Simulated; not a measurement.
Al3AsN2 as one 6-atom ordering (P3m1) on the zincblende lattice: an output whose functional has been blanked. Cell and atoms come from a relaxation with r2SCAN.

```yaml
crystal:
  lattice:
    - [3.33155, 0.00000, 0.00000]
    - [-1.66578, 2.88521, 0.00000]
    - [0.00000, 0.00000, 8.57157]
  atoms:
    - { symbol: N, position: [0.00000, 0.00000, 0.02318] }
    - { symbol: N, position: [0.33333, 0.66667, 0.30890] }
    - { symbol: As, position: [0.66667, 0.33333, 0.65536] }
    - { symbol: Al, position: [0.33333, 0.66667, 0.08718] }
    - { symbol: Al, position: [0.66667, 0.33333, 0.37203] }
    - { symbol: Al, position: [0.00000, 0.00000, 0.80335] }
```

```
Pseudopotential: N, paw, valence charge 5, recommended cutoff 500 eV
Pseudopotential: As, paw, valence charge 15, recommended cutoff 500 eV
Pseudopotential: Al, paw, valence charge 3, recommended cutoff 500 eV
Crystal: 6 atoms, lattice volume = 82.392 Å³
Basis set: ecut = 500 eV, 2047 PW (Γ)
Bands: 22, of which v1, the nominal top of the filled ones, is band 17 counted from 1 (16 counted from 0)
Symmetry: 6 space group operations
Space group: P3m1 (ITA 156)
k-points: 69 of 576 (time reversal used)
NSCF: frozen V_eff on 6 k-points
SCF converged after 10 iterations
Free energy (F): -7260.543614 eV
Internal energy: -7260.540743 eV  (E = F + TS)
E sigma→0 (E₀):  -7260.542179 eV
Entropy (-TS):   -0.002872 eV (-0.479 meV/atom)
Fermi energy:    9.957904 eV
--- Per-component energies (eV) ---
  E_band       = -219.055621
  E_kinetic    = 444.394137
  E_local      = -2752.839474
  E_nonlocal   = -553.105941
  E_hartree    = 1403.064668
  E_xc         = -308.506542
  E_vxc        = -353.817585
  E_paw        = -3524.222740
  E_vpaw       = 171.672716
  E_vtau       = 18.508676
  E_ewald      = -1967.628019
  E_core_change = -1.696861
  E_smearing   = -0.002872
--- Forces (eV/Å), atoms counted from 1 ---
  atom   1  N       0.00000      0.00000      0.00438
  atom   2  N       0.00000      0.00000    -0.00130
  atom   3  As      0.00000      0.00000      0.00172
  atom   4  Al      0.00000      0.00000    -0.00455
  atom   5  Al      0.00000      0.00000      0.00101
  atom   6  Al      0.00000      0.00000    -0.00155
--- Stress (GPa, compression-positive) ---
       -0.028857       0.000000       0.000000
        0.000000      -0.028857       0.000000
        0.000000       0.000000      -0.005150
  P = ⅓ Tr σ = -0.0210 GPa (-0.210 kbar)
--- Band table (eV; the first three rows and the last of 69) ---
  k-point 0: bands = […, 5.1624, 5.5339, 5.5339, 6.3042, 9.0596, 10.7212, 10.7212, 11.9376, 13.6894, 16.2533, …]
  k-point 1: bands = […, 5.1620, 5.5346, 5.5346, 5.6474, 9.6482, 10.7178, 10.7178, 11.5860, 13.8249, 16.1848, …]
  k-point 2: bands = […, 5.1615, 5.1615, 5.5353, 5.5353, 10.4982, 10.7144, 10.7144, 10.9073, 13.9581, 16.1199, …]
  k-point 68: bands = […, 3.2795, 3.7069, 4.4661, 4.7227, 4.7866, 5.6940, 11.6550, 12.1812, 12.8021, 13.7083, …]
```

The file bands.tsv (bands near the Fermi energy, numbered from 0, rounded):
```tsv
# k_distance	band_12	band_13	band_14	band_15	band_16	band_17	band_18	band_19	band_20
# fermi_ev = 9.957904
# [0, 0, 0] at k_distance = 0.000000
# [0.5, 0, 0] at k_distance = 1.088862
# [0.3333333333, 0.3333333333, 0] at k_distance = 1.717517
# [0, 0, 0.5] at k_distance = 3.027157
# [0.5, 0, 0.5] at k_distance = 4.116019
# [0.3333333333, 0.3333333333, 0.5] at k_distance = 4.744674
# levels_relative_to = fermi_ev
0.000	-4.424	-4.424	-3.654	-0.898	0.763	0.763	1.980	3.731	6.295
1.089	-5.511	-5.375	-4.986	-4.416	-1.457	-0.513	2.508	2.622	3.040
1.718	-6.761	-6.050	-4.822	-4.547	-3.845	1.247	1.771	1.988	4.142
3.027	-4.796	-4.423	-4.423	0.540	0.757	0.757	0.949	4.000	6.162
4.116	-5.812	-5.762	-5.009	-3.804	-1.423	0.405	0.877	2.387	3.510
4.745	-6.251	-5.492	-5.235	-5.171	-4.264	1.697	2.223	2.844	3.750
```
In order the rows are Γ, M, K, A, L, H.

**Question.** Which functional gave these numbers?
A. r2SCAN
B. r2SCAN0
C. PBE
D. LDA

**Answer.** A. r2SCAN. The term E_vtau belongs to a meta-GGA, which reads the kinetic-energy density. There is no exchange loop, so no exact exchange. The stress vanishes on a cell relaxed with r2SCAN. With r2SCAN the bands overlap by 1.28 eV (counted from 1, band 17 peaks at Γ and band 18 bottoms out at M): no gap. The log narrows the family; the member has to be judged from the numbers.

Command: `dft run input.yaml --threads 4 --pin off --max-ram 6451MiB --backend cpu --events-out ev --progress --plain --runs-dir out`. It took 8.8 s on 4 threads of Arm Neoverse V2, with other jobs on the host; peak host memory 0.57 GiB.

No spin polarisation and no zero-point or thermal motion; the cell was built from a prototype and may be hypothetical.

The runs are scalar-relativistic, without spin-orbit coupling.

Where bands overlap, v1 and c1 are numbered by the electron count and aren't everywhere filled or empty.

Overlapping bands make a metal at that level, for which these meshes are coarse; small forces, stresses and energy differences are uncertain.
